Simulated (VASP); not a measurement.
# Al2GaN3 (Cmc2_1) in VASP: notebook

The runs below take Al2GaN3 through relaxation of cell and atoms, with PBE.

All numbers are computed with VASP 6.6.1; they aren't measurements. Logs are shortened: lines on timing, memory, paths and dates and some standing lists are left out, and cuts for length are marked.

### 1 The structure

It takes space group Cmc2_1 (No. 36, orthorhombic). The conventional cell has a = 9.470 Å, b = 5.466 Å, c = 5.102 Å, α = 90.00°, β = 90.00°, γ = 90.00°. Al (site symmetry 1) has 4 N at 1.90 to 1.91 Å as nearest neighbours. Around Ga (site symmetry m) lie 4 N at 1.97 to 1.98 Å. N (site symmetry 1) is surrounded by 3 Al at 1.90 to 1.91 Å and 1 Ga at 1.97 Å. Around N (site symmetry m) lie 2 Al at 1.90 Å and 2 Ga at 1.97 to 1.98 Å.

The cell was built by a generator and needn't be a form met in nature.

### 2 Relaxation of cell and atoms, PBE

Contents of INCAR:

```
SYSTEM = Al2GaN3
  ALGO = Normal
  EDIFF = 1E-6
  EDIFFG = -0.01
  ENCUT = 520
  GGA = PE
  IBRION = 2
  ISIF = 3
  ISMEAR = 0
  KPAR = 8
  LASPH = .True.
  LCHARG = .False.
  LREAL = .False.
  LWAVE = .False.
  NELM = 120
  NSW = 90
  PREC = Accurate
  SIGMA = 0.03
```

Contents of KPOINTS:

```
k-points
0
Gamma
  6 6 6
  0 0 0
```

Contents of POSCAR:

```
Al2GaN3
1.0
    4.7350000000     -2.7330000000      0.0000000000
    4.7350000000      2.7330000000      0.0000000000
    0.0000000000      0.0000000000      5.1020000000
Al Ga N
4 2 6
Direct
    0.8332846500      0.5025126000      0.5003920000
    0.4974874000      0.1667153500      0.5003920000
    0.5025126000      0.8332846500      0.0003920000
    0.1667153500      0.4974874000      0.0003920000
    0.1690450100      0.8309549900      0.5003920000
    0.8309549900      0.1690450100      0.0003920000
    0.1666011000      0.4904210800      0.3751470000
    0.5095789200      0.8333989000      0.3751470000
    0.8240029300      0.1759970700      0.3886711100
    0.1759970700      0.8240029300      0.8886711100
    0.4904210800      0.1666011000      0.8751470000
    0.8333989000      0.5095789200      0.8751470000
```

Potentials or basis: VASP PAW PBE potentials, release 64 (Al, Ga_d, N).

On the command line:

```
> cat potpaw_PBE.64/Al/POTCAR potpaw_PBE.64/Ga_d/POTCAR potpaw_PBE.64/N/POTCAR > POTCAR
> mpirun -np 8 vasp_std > vasp.out
```

OUTCAR:

```text
SYSTEM = Al2GaN3
   EDIFF = 1E-6
   EDIFFG = -0.01
   ENCUT = 520
   GGA = PE
   IBRION = 2
   ISIF = 3
   ISMEAR = 0
   LASPH = .True.
   LREAL = .False.
   NELM = 120
   NSW = 90
   PREC = Accurate

 ion  position               nearest neighbor table
   1  0.833  0.503  0.500-   9 1.90   8 1.90   7 1.90  12 1.91   3 3.13   3 3.13   4 3.13   4 3.13
                             6 3.14   6 3.14   2 3.14   2 3.14   2 3.18
   2  0.497  0.167  0.500-   9 1.90   7 1.90   8 1.90  11 1.91   4 3.13   4 3.13   3 3.13   3 3.13
                             6 3.14   6 3.14   1 3.14   1 3.14   1 3.18
   3  0.503  0.833  0.000-  10 1.90  12 1.90  11 1.90   8 1.91   1 3.13   1 3.13   2 3.13   2 3.13
                             5 3.14   5 3.14   4 3.14   4 3.14   4 3.18
   4  0.167  0.497  0.000-  10 1.90  11 1.90  12 1.90   7 1.91   2 3.13   2 3.13   1 3.13   1 3.13
                             5 3.14   5 3.14   3 3.14   3 3.14   3 3.18
   5  0.169  0.831  0.500-   9 1.97   8 1.97   7 1.97  10 1.98   3 3.14   4 3.14   3 3.14   4 3.14

   6  0.831  0.169  0.000-  10 1.97  11 1.97  12 1.97   9 1.98   1 3.14   2 3.14   1 3.14   2 3.14

   7  0.167  0.490  0.375-   2 1.90   1 1.90   4 1.91   5 1.97
   8  0.510  0.833  0.375-   1 1.90   2 1.90   3 1.91   5 1.97
   9  0.824  0.176  0.389-   1 1.90   2 1.90   5 1.97   6 1.98
  10  0.176  0.824  0.889-   3 1.90   4 1.90   6 1.97   5 1.98
  11  0.490  0.167  0.875-   4 1.90   3 1.90   2 1.91   6 1.97
  12  0.833  0.510  0.875-   3 1.90   4 1.90   1 1.91   6 1.97

  LATTYP: Found a base centered orthorhombic cell.
 ALAT       =     5.4660000000
 B/A-ratio  =     1.7325283571
 C/A-ratio  =     0.9334065130

  Lattice vectors:

 A1 = (  -4.7350000000,  -2.7330000000,   0.0000000000)
 A2 = (   4.7350000000,  -2.7330000000,   0.0000000000)
 A3 = (   0.0000000000,   0.0000000000,   5.1020000000)

Analysis of symmetry for initial positions (statically):
=====================================================================
 Subroutine PRICEL returns:
 Original cell was already a primitive cell.

 Routine SETGRP: Setting up the symmetry group for a
 base centered orthorhombic supercell.

 Subroutine GETGRP returns: Found  4 space group operations
 (whereof  2 operations were pure point group operations)
 out of a pool of  8 trial point group operations.

The static configuration has the point symmetry C_1h.
 The point group associated with its full space group is C_2v.

Analysis of symmetry for dynamics (positions and initial velocities):
=====================================================================
 Subroutine PRICEL returns:
 Original cell was already a primitive cell.

 Routine SETGRP: Setting up the symmetry group for a
 base centered orthorhombic supercell.

 Subroutine GETGRP returns: Found  4 space group operations
 (whereof  2 operations were pure point group operations)
 out of a pool of  8 trial point group operations.

The dynamic configuration has the point symmetry C_1h.
 The point group associated with its full space group is C_2v.

 Subroutine INISYM returns: Found  4 space group operations
 (whereof  2 operations are pure point group operations),
 and found     1 'primitive' translations

----------------------------------------------------------------------------------------

                                     Primitive cell

  volume of cell :     132.0475

  direct lattice vectors                    reciprocal lattice vectors
     4.735000000 -2.733000000  0.000000000     0.105596621 -0.182949140  0.000000000
     4.735000000  2.733000000  0.000000000     0.105596621  0.182949140  0.000000000
     0.000000000  0.000000000  5.102000000     0.000000000  0.000000000  0.196001568

  length of vectors
     5.467130326  5.467130326  5.102000000     0.211236915  0.211236915  0.196001568

  position of ions in fractional coordinates (direct lattice)
     0.833284650  0.502512600  0.500392000
     0.497487400  0.166715350  0.500392000
     0.502512600  0.833284650  0.000392000
     0.166715350  0.497487400  0.000392000
     0.169045010  0.830954990  0.500392000
     0.830954990  0.169045010  0.000392000
     0.166601100  0.490421080  0.375147000
     0.509578920  0.833398900  0.375147000
     0.824002930  0.175997070  0.388671110
     0.175997070  0.824002930  0.888671110
     0.490421080  0.166601100  0.875147000
     0.833398900  0.509578920  0.875147000

  ion indices of the primitive-cell ions
   primitive index   ion index
                 1           1
                 2           2
                 3           3
                 4           4
                 5           5
                 6           6
                 7           7
                 8           8
                 9           9
                10          10
                11          11
                12          12

----------------------------------------------------------------------------------------

 KPOINTS: k-points

Automatic generation of k-mesh.
 Grid dimensions read from file:
 generate k-points for:    6    6    6

 Generating k-lattice:

  Cartesian coordinates                     Fractional coordinates (reciprocal lattice)
     0.017599437 -0.030491523  0.000000000     0.166666667  0.000000000  0.000000000
     0.017599437  0.030491523  0.000000000     0.000000000  0.166666667  0.000000000
     0.000000000  0.000000000  0.032666928     0.000000000  0.000000000  0.166666667

  Length of vectors
     0.035206152  0.035206152  0.032666928

  Shift w.r.t. Gamma in fractional coordinates (k-lattice)
     0.000000000  0.000000000  0.000000000

 Subroutine IBZKPT returns following result:
 ===========================================

 Found     52 irreducible k-points:

 Following reciprocal coordinates:
            Coordinates               Weight
  0.000000  0.000000  0.000000      1.000000
  0.166667  0.000000  0.000000      4.000000
  0.333333 -0.000000  0.000000      4.000000
  0.500000  0.000000  0.000000      2.000000
  0.166667  0.166667  0.000000      2.000000
  0.333333  0.166667  0.000000      4.000000
[... 16 lines left out ...]
  0.333333  0.333333  0.166667      4.000000
  0.500000  0.333333  0.166667      8.000000
 [... further k-points ...]
   k-points           NKPTS =     52   k-points in BZ     NKDIM =     52   number of bands    NBANDS=     41
   number of dos      NEDOS =    301   number of ions     NIONS =     12
   total plane-waves  NPLWV =  70560
   dimension x,y,z NGX =    42 NGY =   42 NGZ =   40
   dimension x,y,z NGXF=    84 NGYF=   84 NGZF=   80
   ions per type =               4   2   6
   NGX,Y,Z   is equivalent  to a cutoff of  12.77, 12.77, 13.03 a.u.
   NGXF,Y,Z  is equivalent  to a cutoff of  25.54, 25.54, 26.07 a.u.
 SYSTEM =  Al2GaN3
   PREC   = accura    normal or accurate (medium, high low for compatibility)
   ISTART =      0    job   : 0-new  1-cont  2-samecut
   ICHARG =      2    charge: 1-file 2-atom 10-const
   ISPIN  =      1    spin polarized calculation?
   LNONCOLLINEAR =      F non collinear calculations
   LSORBIT =      F    spin-orbit coupling
   LASPH  =      T    aspherical Exc in radial PAW
   ENCUT  =  520.0 eV  38.22 Ry    6.18 a.u.  10.17 10.17  9.49*2*pi/ulx,y,z
   NELM   =    120;   NELMIN=  2; NELMDL= -5     # of ELM steps
   EDIFF  = 0.1E-05   stopping-criterion for ELM
   LREAL  =      F    real-space projection
   EDIFFG = -.1E-01   stopping-criterion for IOM
   NSW    =     90    number of steps for IOM
   IBRION =      2    ionic relax: 0-MD 1-quasi-New 2-CG
   NFREE  =      1    steps in history (QN), initial steepest desc. (CG)
   ISIF   =      3    stress and relaxation
   ISYM   =      2    0-nonsym 1-usesym 2-fastsym
   POTIM  = 0.5000    time-step for ionic-motion
   TEBEG  =    0.0;   TEEND  =   0.0 temperature during run
   PSTRESS=    0.0 pullay stress
   NELECT =      68.0000    total number of electrons
   NUPDOWN=      -1.0000    fix difference up-down
   EMIN   =  10.00;   EMAX   =-10.00  energy-range for DOS
   EFERMI =   0.00;   METHOD = LEGACY
   ISMEAR =     0;   SIGMA  =   0.03  broadening in eV -4-tet -1-fermi 0-gaus
   EFERMI_NEDOS =   21; number of points for ismear=-14 and -15
   IALGO  =     38    algorithm
   IMIX   =      4    mixing-type and parameters
     AMIX     =   0.40;   BMIX     =  1.00
     AMIX_MAG =   1.60;   BMIX_MAG =  1.00
  volume/ion in A,a.u.               =      11.00        74.26
  Fermi-wavevector in a.u.,A,eV,Ry     =   1.312203  2.479705 23.427564  1.721877
  Thomas-Fermi vector in A             =   2.442612
   LORBIT       =      0    0 simple, 1 ext, 2 COOP (PROOUT), +10 PAW based schemes
   GGA     = PE    functional components
   LHFCALC =     F    Hartree Fock is set to
   AEXX    =    0.0000 exact exchange contribution
   IVDW    =     0    specifies the selected vdW correction
   LEPSILON=     F    determine dielectric tensor
   LRPA    =     F    only Hartree local field effects (RPA)
 conjugate gradient relaxation of ions
 non-spin polarized calculation
 Gauss-broadening in eV      SIGMA  =   0.03
  energy-cutoff  :      520.00
  volume of cell :      132.05
 maximum number of plane-waves:      3588
 NGX is ok and might be reduce to    42
   NGX = 21   NGY = 21   NGZ = 19

--------------------------------------- Ionic step        1  -------------------------------------------

 number of electron      68.0000023 magnetization

 Free energy of the ion-electron system (eV)
  ---------------------------------------------------
  ext. energy  EPLUGINS =         0.00000000
  ---------------------------------------------------
  free energy    TOTEN  =       -83.85913875 eV

  energy without entropy =      -83.85913875  energy(sigma->0) =      -83.85913875

------------------------ aborting loop because EDIFF is reached ----------------------------------------

  FORCE on cell =-STRESS in cart. coord.  units (eV):
  Direction    XX          YY          ZZ          XY          YZ          ZX
  --------------------------------------------------------------------------------------
  -------------------------------------------------------------------------------------
  Total       -0.0071783     -0.0189161     -0.0718630      0.0000000      0.0000000      0.0000000
  in kB       -0.0870970     -0.2295153     -0.8719383      0.0000000      0.0000000      0.0000000
  external PRESSURE =      -0.3961835 kB  Pullay stress =       0.0000000 kB
[... 123 lines left out ...]
  energy  without entropy=      -83.8592714697  energy(sigma->0) =      -83.85927147

--------------------------------------- Ionic step        4  -------------------------------------------

 number of electron      68.0000024 magnetization

 Free energy of the ion-electron system (eV)
  ---------------------------------------------------
  ext. energy  EPLUGINS =         0.00000000
  ---------------------------------------------------
  free energy    TOTEN  =       -83.85931503 eV

  energy without entropy =      -83.85931503  energy(sigma->0) =      -83.85931503

 E-fermi :   5.6793     XC(G=0): -11.0826

 val. band max:        5.5590426113   @ k =   0.0000   0.0000   0.0000
 cond. band min:       8.8059582754   @ k =   0.0000   0.0000   0.0000
 fundamental gap:      3.2469156641
 Fermi energy:         5.6793297132

 k-point     1 :       0.0000    0.0000    0.0000
  band No.  band energies     occupation
      1      -9.6642      2.00000
      2      -8.5696      2.00000
      3      -8.3131      2.00000
      4      -8.0980      2.00000
      5      -8.0896      2.00000
      6      -8.0070      2.00000
[... 1045 lines left out ...]
     40      12.5259      0.00000
     41      13.0323      0.00000

 [... further k-points ...]
[... 5 lines left out ...]
  --------------------------------------------------------------------------------------
  -------------------------------------------------------------------------------------
  Total        0.0116307      0.0149658      0.0014796      0.0000000      0.0000000      0.0000000
  in kB        0.1411515      0.1816264      0.0179563      0.0000000      0.0000000      0.0000000
  external PRESSURE =       0.1135781 kB  Pullay stress =       0.0000000 kB
[... 27 lines left out ...]
  FREE ENERGIE OF THE ION-ELECTRON SYSTEM (eV)
  ---------------------------------------------------
  free  energy   TOTEN  =       -83.8593150318 eV

  energy  without entropy=      -83.8593150318  energy(sigma->0) =      -83.85931503

 reached required accuracy - stopping structural energy minimisation
```

Wall time 3.5 min (8 MPI ranks of Intel Xeon Platinum 8375C at 2.90GHz (Ice Lake), shared host); peak memory 0.45 GiB.

Results:

```yaml
Free_energy: -83.8593 eV
Relaxed_volume: 11.00 Å³/atom
Relaxed_cell: a = 5.467 Å, b = 5.467 Å, c = 5.102 Å, α = 90.00°, β = 90.00°, γ = 59.97°
Space_group_after_relaxing_to_0.05_Å: Cmc2_1 (No. 36)
Energy_gained_by_relaxing: 0.0 meV/atom
Ionic_steps: 4
Pressure_after_relaxing: 0.0 GPa
Largest_force_after_relaxing: 0.008 eV/Å
Band_gap_on_the_k_mesh: 3.25 eV, direct
```

Forces on the atoms (eV/Å):
```
Al   0.001  0.000 -0.002
Al  -0.001  0.000 -0.002
Al   0.001  0.000 -0.002
Al  -0.001  0.000 -0.002
Ga   0.000 -0.006  0.005
Ga   0.000  0.006  0.005
N   -0.002 -0.003 -0.001
N    0.002 -0.003 -0.001
N    0.000  0.000  0.000
N    0.000  0.000  0.000
N   -0.002  0.003 -0.001
N    0.002  0.003 -0.001
```

Step by step:
```tsv
step	energy change (eV)	largest force (eV/Å)	pressure (GPa)	volume (Å³)
1	0.0000	0.0268	-0.04	132.05
2	-0.0001	0.0115	0.04	132.00
3	-0.0001	0.0109	0.03	132.00
4	-0.0002	0.0083	0.01	132.02
```

Final structure:
```xyz
12
Lattice="4.7350 -2.7324 0.0000 4.7350 2.7324 0.0000 0.0000 0.0000 5.1020" Properties=species:S:1:pos:R:3 pbc="T T T"
Al    6.3249   -0.9049    2.5529
Al    3.1451   -0.9049    2.5529
Al    6.3249    0.9049    0.0019
Al    3.1451    0.9049    0.0019
Ga    4.7350    1.8089    2.5546
Ga    4.7350   -1.8089    0.0035
N     3.1123    0.8852    1.9131
N     6.3577    0.8852    1.9131
N     4.7350   -1.7718    1.9835
N     4.7350    1.7718    4.5345
N     3.1123   -0.8852    4.4641
N     6.3577   -0.8852    4.4641
```

### 3 Relaxation of cell and atoms, PBE

INCAR: that of step 2 with these lines changed.

```diff
@@ -2,4 +2,4 @@
   ALGO = Normal
-  EDIFF = 1E-6
-  EDIFFG = -0.01
+  EDIFF = 1E-7
+  EDIFFG = -0.005
   ENCUT = 520
@@ -15,3 +15,4 @@
   NELM = 120
-  NSW = 90
+  NSW = 60
+  POTIM = 0.3
   PREC = Accurate
```

KPOINTS is that of step 2.

Contents of POSCAR:

```
Al2GaN3                                 
1.0
    4.7349969479     -2.7323584555      0.0000000000
    4.7349969479      2.7323584555      0.0000000000
    0.0000000000      0.0000000000      5.1020487950
  Al              Ga              N             
     4     2     6
Direct
     0.8334773710347999    0.5022991873633244    0.5003746539158876
     0.4977008126366756    0.1665226289652000    0.5003746539158876
     0.5022991873633244    0.8334773710347999    0.0003746539158876
     0.1665226289652000    0.4977008126366756    0.0003746539158876
     0.1689856405361475    0.8310143594638526    0.5006951770112552
     0.8310143594638526    0.1689856405361475    0.0006951770112551
     0.1666747559588543    0.4906307052907098    0.3749699069238884
     0.5093692947092903    0.8333252440411457    0.3749699069238884
     0.8242174854785845    0.1757825145214155    0.3887568113091806
     0.1757825145214155    0.8242174854785845    0.8887568113091805
     0.4906307052907098    0.1666747559588543    0.8749699069238884
     0.8333252440411457    0.5093692947092903    0.8749699069238884
```

Potentials or basis: VASP PAW PBE potentials, release 64 (Al, Ga_d, N).

On the command line:

```
> cat potpaw_PBE.64/Al/POTCAR potpaw_PBE.64/Ga_d/POTCAR potpaw_PBE.64/N/POTCAR > POTCAR
> mpirun -np 8 vasp_std > vasp.out
```

Run time: 2.6 min. Hardware: 8 MPI ranks of Intel Xeon Platinum 8375C at 2.90GHz (Ice Lake), shared host; peak memory 0.45 GiB.

Results (log left out):

* Free energy: -83.8593 eV
* Energy gained by relaxing: 0.0 meV/atom
* Ionic steps: 2
* Pressure after relaxing: 0.0 GPa
* Largest force after relaxing: 0.005 eV/Å
* Band gap on the k mesh: 3.25 eV, direct

Forces in eV/Å, atoms in the order of the input:
```
Al   0.001 -0.001 -0.001
Al  -0.001 -0.001 -0.001
Al   0.001  0.001 -0.001
Al  -0.001  0.001 -0.001
Ga   0.000 -0.004  0.003
Ga   0.000  0.004  0.003
N   -0.001 -0.002 -0.001
N    0.001 -0.002 -0.001
N    0.000 -0.002  0.001
N    0.000  0.002  0.001
N   -0.001  0.002 -0.001
N    0.001  0.002 -0.001
```

Final structure:
```yaml
crystal:
  lattice:
    - [4.73503, -2.73240, 0.00000]
    - [4.73503, 2.73240, 0.00000]
    - [0.00000, 0.00000, 5.10194]
  atoms:
    - { symbol: Al, position: [0.83348, 0.50230, 0.50036] }
    - { symbol: Al, position: [0.49770, 0.16652, 0.50036] }
    - { symbol: Al, position: [0.50230, 0.83348, 0.00036] }
    - { symbol: Al, position: [0.16652, 0.49770, 0.00036] }
    - { symbol: Ga, position: [0.16902, 0.83098, 0.50073] }
    - { symbol: Ga, position: [0.83098, 0.16902, 0.00073] }
    - { symbol: N, position: [0.16669, 0.49061, 0.37497] }
    - { symbol: N, position: [0.50939, 0.83331, 0.37497] }
    - { symbol: N, position: [0.82422, 0.17578, 0.38876] }
    - { symbol: N, position: [0.17578, 0.82422, 0.88876] }
    - { symbol: N, position: [0.49061, 0.16669, 0.87497] }
    - { symbol: N, position: [0.83331, 0.50939, 0.87497] }
```

Levels at points of the mesh, in eV from the valence-band top:
| k point | band 32 | band 33 | band 34 | band 35 | band 36 | band 37 |
| --- | --- | --- | --- | --- | --- | --- |
| (0.00, 0.00, 0.00) | -0.08 | -0.07 | 0.00 | 3.25 | 5.12 | 5.18 |
| (0.50, 0.00, 0.00) | -0.72 | -0.61 | -0.60 | 5.32 | 5.64 | 5.83 |
| (0.50, 0.50, 0.00) | -0.70 | -0.67 | -0.57 | 5.14 | 5.86 | 6.17 |
| (0.00, 0.00, 0.50) | -0.44 | -0.43 | -0.43 | 5.39 | 5.39 | 7.14 |
| (0.50, 0.00, 0.50) | -1.36 | -1.19 | -1.19 | 4.95 | 4.95 | 6.12 |
| (0.50, 0.50, 0.50) | -1.35 | -1.22 | -1.22 | 4.95 | 4.95 | 6.29 |
